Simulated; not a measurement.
**Eigenvalues along a path: Ti$_{3}$Sn**

```xyz
4
Lattice="4.1124 0.0000 0.0000 0.0000 4.1124 0.0000 0.0000 0.0000 4.1124" Properties=species:S:1:pos:R:3 pbc="T T T"
Ti    2.0562    2.0562    0.0000
Ti    2.0562    0.0000    2.0562
Ti    0.0000    2.0562    2.0562
Sn    0.0000    0.0000    0.0000
```

The cell comes from a relaxation on PAW files under the same functional, begun from a database entry that needn't be the ground state.

All numbers are PBEsol results (scalar-relativistic) from the program, with a Γ-centred 9×9×9 k mesh, Fermi–Dirac smearing of 0.05 eV, no spin polarisation. Methods: LAPW: all electrons, basis error target 0.5 meV/atom.

Spin–orbit coupling is left out, which matters for the heavy atoms.

Path points, in fractions of the reciprocal vectors: Γ (0.000, 0.000, 0.000), X (0.000, 0.500, 0.000), M (0.500, 0.500, 0.000), R (0.500, 0.500, 0.500). The distance column jumps between branches of the path. Levels in eV from the Fermi level; bands 17 to 33, counted from the lowest band of the run. The gap is zero, the pressure 0.01 GPa.

```
# k(1/Å) point b17 b18 b19 b20 b21 b22 b23 b24 b25 b26 b27 b28 b29 b30 b31 b32 b33
0.000 Γ -20.94 -20.94 -20.94 -20.94 -20.94 -9.76 -3.10 -1.86 -1.86 -1.17 -1.17 -1.17 -0.36 -0.36 -0.36 1.58 1.58
0.109 - -20.94 -20.94 -20.94 -20.94 -20.94 -9.72 -3.09 -2.05 -1.81 -1.24 -1.24 -1.15 -0.33 -0.33 -0.29 1.55 1.66
0.218 - -20.94 -20.94 -20.93 -20.93 -20.93 -9.59 -3.14 -2.43 -1.68 -1.42 -1.42 -1.10 -0.23 -0.23 -0.13 1.46 1.86
0.327 - -20.94 -20.94 -20.93 -20.93 -20.93 -9.37 -3.55 -2.52 -1.63 -1.63 -1.47 -1.03 -0.11 -0.11 0.04 1.33 2.04
0.437 - -20.94 -20.93 -20.93 -20.93 -20.92 -9.10 -4.19 -2.37 -1.82 -1.82 -1.20 -0.93 0.04 0.04 0.23 1.18 2.04
0.546 - -20.94 -20.93 -20.93 -20.93 -20.91 -8.80 -4.80 -2.16 -1.98 -1.98 -0.91 -0.83 0.19 0.19 0.40 1.03 1.90
0.655 - -20.94 -20.93 -20.93 -20.93 -20.91 -8.54 -5.26 -2.07 -2.07 -2.00 -0.76 -0.66 0.33 0.33 0.54 0.91 1.72
0.764 X -20.94 -20.93 -20.92 -20.92 -20.91 -8.43 -5.44 -2.10 -2.10 -1.93 -0.73 -0.56 0.38 0.38 0.60 0.87 1.63
0.873 - -20.93 -20.93 -20.93 -20.92 -20.91 -8.40 -5.39 -2.23 -2.12 -1.90 -0.72 -0.52 0.25 0.39 0.70 0.84 1.40
0.982 - -20.93 -20.93 -20.92 -20.92 -20.91 -8.32 -5.27 -2.56 -2.16 -1.81 -0.69 -0.45 0.04 0.40 0.76 0.84 1.21
1.091 - -20.93 -20.93 -20.92 -20.92 -20.90 -8.19 -5.07 -2.99 -2.22 -1.69 -0.64 -0.38 -0.18 0.43 0.68 0.96 1.10
1.200 - -20.94 -20.93 -20.92 -20.92 -20.90 -8.02 -4.82 -3.46 -2.29 -1.57 -0.58 -0.35 -0.35 0.47 0.62 1.08 1.11
1.310 - -20.94 -20.93 -20.92 -20.92 -20.89 -7.85 -4.56 -3.87 -2.35 -1.51 -0.53 -0.42 -0.35 0.51 0.58 1.19 1.22
1.419 - -20.94 -20.93 -20.92 -20.92 -20.89 -7.71 -4.35 -4.17 -2.39 -1.53 -0.49 -0.40 -0.37 0.54 0.56 1.30 1.39
1.528 M -20.94 -20.92 -20.92 -20.92 -20.89 -7.66 -4.27 -4.27 -2.40 -1.55 -0.48 -0.38 -0.38 0.55 0.55 1.38 1.39
1.682 - -20.94 -20.93 -20.93 -20.92 -20.89 -7.77 -4.29 -4.20 -2.37 -1.52 -0.50 -0.47 -0.32 0.41 0.69 1.21 1.41
1.837 - -20.94 -20.93 -20.93 -20.92 -20.90 -8.09 -4.21 -3.97 -2.29 -1.57 -0.68 -0.51 -0.15 0.07 0.92 1.01 1.53
1.991 - -20.94 -20.93 -20.93 -20.92 -20.91 -8.54 -3.93 -3.61 -2.13 -1.81 -0.91 -0.46 -0.31 0.04 0.58 1.41 1.79
2.145 - -20.93 -20.93 -20.93 -20.93 -20.92 -9.02 -3.48 -3.15 -2.08 -1.91 -1.14 -0.66 -0.36 0.15 0.20 1.73 1.75
2.300 - -20.94 -20.93 -20.93 -20.93 -20.93 -9.42 -3.12 -2.62 -2.12 -1.63 -1.31 -0.93 -0.29 -0.13 0.07 1.66 1.80
2.454 - -20.94 -20.94 -20.94 -20.94 -20.94 -9.67 -3.08 -2.11 -1.91 -1.32 -1.28 -1.11 -0.32 -0.31 -0.18 1.60 1.66
2.608 Γ -20.94 -20.94 -20.94 -20.94 -20.94 -9.76 -3.10 -1.86 -1.86 -1.17 -1.17 -1.17 -0.36 -0.36 -0.36 1.58 1.58
2.797 - -20.94 -20.94 -20.94 -20.94 -20.94 -9.63 -3.06 -2.08 -2.08 -1.50 -1.15 -1.15 -0.38 -0.16 -0.16 1.67 1.67
2.986 - -20.94 -20.94 -20.93 -20.93 -20.93 -9.25 -3.15 -2.52 -2.52 -1.97 -0.98 -0.98 -0.36 0.11 0.11 1.78 1.78
3.175 - -20.93 -20.93 -20.93 -20.92 -20.92 -8.70 -3.64 -2.87 -2.87 -1.83 -0.74 -0.74 -0.34 0.17 0.17 1.79 1.79
3.364 - -20.94 -20.94 -20.93 -20.91 -20.91 -8.14 -4.02 -3.03 -3.03 -1.41 -0.74 -0.74 -0.30 0.14 0.14 1.42 1.82
3.553 - -20.94 -20.94 -20.94 -20.90 -20.90 -7.80 -3.87 -2.98 -2.98 -1.20 -1.17 -1.17 -0.08 0.32 0.32 0.93 1.79
3.742 - -20.94 -20.94 -20.94 -20.90 -20.90 -7.72 -3.20 -2.76 -2.76 -1.69 -1.69 -1.51 0.39 0.46 0.46 0.61 1.70
3.931 R -20.95 -20.95 -20.95 -20.90 -20.90 -7.72 -2.54 -2.54 -2.54 -2.01 -2.01 -2.01 0.50 0.50 0.50 0.67 1.63
4.086 - -20.95 -20.94 -20.94 -20.90 -20.90 -7.71 -2.97 -2.93 -2.54 -1.90 -1.67 -1.62 0.47 0.48 0.49 0.57 1.67
4.240 - -20.94 -20.94 -20.94 -20.90 -20.90 -7.73 -3.59 -3.35 -2.52 -1.60 -1.34 -1.10 0.08 0.40 0.40 0.78 1.73
4.394 - -20.94 -20.94 -20.93 -20.91 -20.90 -7.83 -4.18 -3.48 -2.47 -1.28 -1.15 -0.60 -0.28 0.21 0.31 1.11 1.66
4.549 - -20.93 -20.93 -20.93 -20.91 -20.90 -8.01 -4.69 -3.27 -2.38 -1.46 -0.63 -0.51 -0.11 -0.05 0.23 1.51 1.54
4.703 - -20.93 -20.93 -20.93 -20.92 -20.90 -8.22 -5.09 -2.81 -2.26 -1.70 -0.64 -0.30 -0.14 0.21 0.37 1.17 1.42
4.857 - -20.93 -20.93 -20.93 -20.93 -20.91 -8.38 -5.35 -2.33 -2.15 -1.87 -0.71 -0.49 0.23 0.28 0.76 0.81 1.39
5.012 X -20.94 -20.93 -20.92 -20.92 -20.91 -8.43 -5.44 -2.10 -2.10 -1.93 -0.73 -0.56 0.38 0.38 0.60 0.87 1.63
6.092 R -20.95 -20.95 -20.95 -20.90 -20.90 -7.72 -2.54 -2.54 -2.54 -2.01 -2.01 -2.01 0.50 0.50 0.50 0.67 1.63
6.201 - -20.95 -20.95 -20.95 -20.90 -20.90 -7.71 -2.79 -2.79 -2.54 -1.99 -1.77 -1.77 0.50 0.50 0.53 0.56 1.66
6.310 - -20.95 -20.94 -20.94 -20.90 -20.89 -7.71 -3.18 -3.18 -2.51 -1.93 -1.40 -1.40 0.33 0.48 0.48 0.61 1.71
6.420 - -20.95 -20.94 -20.94 -20.90 -20.89 -7.69 -3.55 -3.55 -2.48 -1.85 -1.06 -1.06 0.07 0.46 0.46 0.74 1.70
6.529 - -20.94 -20.93 -20.93 -20.91 -20.89 -7.68 -3.85 -3.85 -2.45 -1.74 -0.77 -0.77 -0.16 0.45 0.45 0.92 1.63
6.638 - -20.94 -20.93 -20.93 -20.91 -20.89 -7.67 -4.08 -4.08 -2.43 -1.65 -0.55 -0.55 -0.34 0.47 0.47 1.11 1.52
6.747 - -20.94 -20.93 -20.93 -20.92 -20.89 -7.66 -4.23 -4.23 -2.41 -1.58 -0.45 -0.42 -0.42 0.52 0.52 1.29 1.42
6.856 M -20.94 -20.92 -20.92 -20.92 -20.89 -7.66 -4.27 -4.27 -2.40 -1.55 -0.48 -0.38 -0.38 0.55 0.55 1.38 1.39
```

Time and hardware: the run behind this (4 atoms in its input) took 25 s (wall time) on one thread of Intel Xeon 6975P-C (Granite Rapids), with a peak memory of 0.5 GiB. The command was `dft run input.yaml --threads 1 --pin off --max-ram 3072MiB --backend cpu --events-out ev --progress --plain --runs-dir out`. The host was shared with other jobs. The program was a development build.
